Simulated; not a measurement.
Level of theory: DFT PBE, scalar-relativistic, plane waves, PAW. Settings: cutoff 420 eV, Γ-centred meshes spaced at most about 0.3 Å⁻¹ (2π included), Gaussian smearing. No spin polarisation.

All energies are static (0 K, no zero-point motion).

Compare these two cells of MgCd3S4, each relaxed at this level.

A.

```xyz
8
Lattice="3.8442 0.0000 0.0000 0.0000 3.8442 0.0000 0.0000 0.0000 10.8939" Properties=species:S:1:pos:R:3 pbc="T T T"
Mg    0.0000    0.0000    5.4469
Cd    0.0000    0.0000    0.0000
Cd    1.9221    1.9221    2.7521
Cd    1.9221    1.9221    8.1418
S     0.0000    0.0000    2.7908
S     1.9221    1.9221    5.4469
S     0.0000    0.0000    8.1031
S     1.9221    1.9221    0.0000
```

B.

```xyz
8
Lattice="-2.7181 2.7181 5.4482 2.7181 -2.7181 5.4482 2.7181 2.7181 -5.4482" Properties=species:S:1:pos:R:3 pbc="T T T"
Mg    0.0000    0.0000    0.0000
Cd    0.0000    0.0000    5.4482
Cd    0.0000    2.7181    2.7241
Cd    2.7181    0.0000    2.7241
S     0.0000    0.0000    8.2623
S     0.0000    0.0000    2.6341
S     0.0000    2.7181    0.0000
S     2.7181    0.0000    0.0000
```

Question: Which arrangement of the elements on these sites is preferred, and by what margin?

Answer: They are level within the accuracy (under 1 meV/atom apart). The two share one framework of sites and differ in which element sits where. A has Mg and Cd ordered on rock salt sites, space group P4/mmm (No. 123), 20.1 Å³/atom and a gap of 0.25 eV on its mesh; B has Mg and Cd ordered on rock salt sites, space group I4/mmm (No. 139), 20.1 Å³/atom and a gap of 0.25 eV. Counting S atoms around Cd and Mg (those within 1.25 times the shortest such distance or 1.15 times the sum of covalent radii), A and B both have Mg 6, Cd 6. Both come from invented guesses. Shaken at random and relaxed again, A came back. The lowest form computed isn't among them: it has Mg and Cd ordered on zinc blende sites, space group P-43m (No. 215), 25.2 Å³/atom and lies 112 meV/atom below the best shown.

Kohn–Sham gaps at this level usually fall short of measured ones. Cells without such a test can be saddle points.
